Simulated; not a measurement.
input.yaml

```yaml
crystal:
  lattice:
    - [3.8625731728, 0.0, 0.0]
    - [-1.9312865864, 3.3450864917, 0.0]
    - [0.0, 0.0, 6.3525144179]
  atoms:
    - { symbol: Yb, position: [0.3333333333, 0.6666666667, 0.25] }
    - { symbol: Yb, position: [0.6666666667, 0.3333333333, 0.75] }
hamiltonian:
  xc: revpbe
  pseudopotentials:
    kind: paw
    paw:
      Yb: "pseudopotentials/Yb.paw"
basis:
  ecutwfc: 420
  fft_grid_basis: typed
kpoints:
  mp_grid: { grid: [11, 11, 6], shift: [0, 0, 0] }
magnetization:
  spin_polarized: false
scf:
  occupations: { method: fermi_dirac, width: 0.1 }
  lower_state_search: "off"
output:
  stress: true
  write_density: true
  write_potential: true
  elf: true
  volumetric_format: npy
```

and its output:

```
band count auto-derived: 30 (N_el = 48.0; filled up to band 24; 29 by the electrons, moments and atoms)
Engine: dft, x86_64-unknown-linux-gnu
Pseudopotentials: kind: paw
Pseudopotential: Yb, paw, valence charge 24, recommended cutoff 420 eV (normal) 
Functional definition: revPBE
  parameter kappa = 1.245
  parameter beta = 0.06672455060314922
  exchange = pbe_x(kappa = kappa, mu = beta*pi^2/3)
  correlation = pbe_c(beta = beta)
Crystal: 2 atoms, lattice volume = 82.079 Å³
Basis set: ecut = 420 eV, 1617 PW (Γ)
Bands: 30, of which v1, the nominal top of the filled ones, is band 24 counted from 1 (23 counted from 0)
Symmetry: 24 space group operations
Space group: P63/mmc (ITA 194), of the structure as read, at distance tolerance 4.3e-5 Å
k-points: 64 of 726
Non-local potential: Yb, projectors of the file, l = 0: 3, l = 1: 2, l = 2: 2, l = 3: 3
PAW form: soft (Blöchl's): semilocal exchange-correlation on the pseudo side does not see the compensation charge
PAW frozen core: Yb, regenerated for the run's functional, and the local potential with it (the file was generated under x = pbe(κ = 0.804, μ = 0.2195149727645171), c = pbe(β = 0.06672455060314922))
PAW one-centre angular grid: Yb, 590 points (default); XC on 64 Gauss nodes
Initial density: superposition of atomic densities (neutral atoms: chi_scale 0, normalization atom), corrected by the library's trained network
Initial wavefunctions: pseudopotential atomic-orbital guess
Functional: x = revpbe(κ = 1.245, μ = 0.2195149727645171), c = pbe(β = 0.06672455060314922)
SCF iter   1: F=—  HF=-27607.446255 eV  |F-HF|=—  |Δ(HF+E_count)|=         —  Δρ=4.20e-3  dr2=1.21e-2  ethr=1.77e-3  ⟨swp⟩=5.6  Hψ=7549  notcnv=0
SCF iter   2: F=—  HF=-27607.426570 eV  |F-HF|=—  |Δ(HF+E_count)|=   1.97e-2  Δρ=1.84e-3  dr2=2.43e-3  ethr=2.52e-5  ⟨swp⟩=2.1  Hψ=4014  notcnv=0
SCF iter   3: F=—  HF=-27607.423549 eV  |F-HF|=—  |Δ(HF+E_count)|=   3.02e-3  Δρ=1.12e-3  dr2=9.94e-4  ethr=5.07e-6  ⟨swp⟩=1.7  Hψ=2066  notcnv=0
SCF iter   4: F=—  HF=-27607.422989 eV  |F-HF|=—  |Δ(HF+E_count)|=   5.60e-4  Δρ=3.00e-4  dr2=1.01e-4  ethr=2.07e-6  ⟨swp⟩=2.1  Hψ=3045  notcnv=0
SCF iter   5: F=—  HF=-27607.423006 eV  |F-HF|=—  |Δ(HF+E_count)|=   1.73e-5  Δρ=1.19e-4  dr2=2.35e-5  ethr=2.10e-7  ⟨swp⟩=2.7  Hψ=3422  notcnv=0
SCF iter   6: F=—  HF=-27607.423008 eV  |F-HF|=—  |Δ(HF+E_count)|=   2.00e-6  Δρ=5.63e-5  dr2=3.40e-6  ethr=4.89e-8  ⟨swp⟩=2.0  Hψ=2930  notcnv=0
SCF iter   7: F=—  HF=-27607.423007 eV  |F-HF|=—  |Δ(HF+E_count)|=   6.94e-7  Δρ=1.30e-5  dr2=6.29e-8  ethr=2.08e-10  ⟨swp⟩=10.2  Hψ=18738  notcnv=0
SCF iter   8: F=—  HF=-27607.423007 eV  |F-HF|=—  |Δ(HF+E_count)|=   4.61e-7  Δρ=5.43e-6  dr2=2.31e-8  ethr=1.31e-10  ⟨swp⟩=11.1  Hψ=17075  notcnv=0
SCF iter   9: F=-27607.423007 eV  HF=-27607.423007 eV  |F-HF|=5.20e-8  |Δ(HF+E_count)|=   8.74e-8  Δρ=2.42e-6  dr2=3.05e-9  ethr=4.81e-11  ⟨swp⟩=11.1  Hψ=16790  notcnv=0
SCF 1 converged in 9 iterations: F = -27607.423007 eV  dr2 = 3.05e-9
  Residual-converged pass: ⟨swp⟩=1.1  Hψ=2191  notcnv=0  max |occ|·‖R‖ = 7.1e-9 eV (tolerance 1.0e-8 eV)  dr2=3.05e-9  dr2_onsite=8.68e-8  max |Δocc| = 1.9e-11
SCF converged after 9 iterations
Free energy (F): -27607.423007 eV
Harris-Foulkes:  -27607.423007 eV  (|F-HF|=5.20e-8)
Internal energy: -27607.234279 eV  (E = F + TS)
E sigma→0 (E₀):  -27607.328643 eV
Entropy (-TS):   -0.188727 eV (-94.364 meV/atom)
Fermi energy:    9.213551 eV
--- Per-component energies (eV) ---
  E_band       = -76.987571
  E_kinetic    = 702.341496
  E_local      = -13122.913688  (includes V_loc(G=0)·N_el)
  E_nonlocal   = 1104.914567
  E_hartree    = 5705.795677
  E_xc         = -324.165682
  E_vxc        = -402.486013  (∫ρ·V_xc dr)
  E_paw        = -14728.167561  (= ΣΔE_a)
  E_vpaw       = 229.566930  (= ΣTr[D̂ρ^β])
  E_aug_tail   = 0.000006  (compensation charges beyond the density's cutoff)
  E_ewald      = -6944.832068
  E_core_change = -0.207027  (= ΣΔE_core)
  E_smearing   = -0.188727  (= −TS)
  E_closure    = -0.000000  (closes the sum)
  Σ components = -27607.423007   (vs F -27607.423007, Δ=0.00e0)
--- Stress (GPa, compression-positive) ---
       -1.120582      -0.000000       0.000000
       -0.000000      -1.120582       0.000000
        0.000000       0.000000      -1.078216
  P = ⅓ Tr σ = -1.1065 GPa (-11.065 kbar)
--- Band table (eV; the first three rows and the last of 64) ---
  k-point 0: bands = ["-42.6287", "-42.6204", "-15.1032", "-14.9277", "-14.9277", "-14.8990", "-14.8990", "-14.8950", "4.3370", "7.4585", "8.6370", "8.6481", "8.6494", "8.6543", "8.6944", "8.6944", "8.7028", "8.7028", "8.7118", "8.7118", "8.7412", "8.7412", "8.7549", "8.7575", "9.2628", "11.9051", "11.9496", "11.9496", "12.4543", "12.4543"]
  k-point 1: bands = ["-42.6281", "-42.6210", "-15.0896", "-14.9258", "-14.9258", "-14.9093", "-14.9010", "-14.9010", "4.4764", "7.0624", "8.6321", "8.6336", "8.6557", "8.6797", "8.6866", "8.6866", "8.7039", "8.7039", "8.7152", "8.7152", "8.7466", "8.7466", "8.7551", "8.7573", "9.5412", "11.7285", "11.9029", "11.9029", "12.3481", "12.3481"]
  k-point 2: bands = ["-42.6266", "-42.6225", "-15.0522", "-14.9482", "-14.9205", "-14.9205", "-14.9062", "-14.9062", "4.8815", "6.2897", "8.6271", "8.6277", "8.6678", "8.6817", "8.6817", "8.6850", "8.6917", "8.6917", "8.7322", "8.7322", "8.7508", "8.7508", "8.7555", "8.7568", "10.0835", "11.2713", "11.8672", "11.8672", "12.1281", "12.1281"]
  k-point 63: bands = ["-42.6180", "-42.6180", "-15.0720", "-15.0720", "-15.0208", "-15.0208", "-14.9375", "-14.9375", "8.5634", "8.5634", "8.6588", "8.6588", "8.6801", "8.6801", "8.6831", "8.6831", "8.6939", "8.6939", "8.7056", "8.7056", "8.7362", "8.7362", "9.0378", "9.0378", "9.5330", "9.5330", "9.8794", "9.8794", "12.6072", "12.6072"]
```

Launched by

```sh
dft run input.yaml --threads 2 --pin off --max-ram 5120MiB --backend cpu --events-out ev --progress --plain --runs-dir out
```

On 2 threads of Intel(R) Xeon(R) 6975P-C (Granite Rapids) (shared host) this took about 3.6 s of wall time and 6.9 s of CPU time.
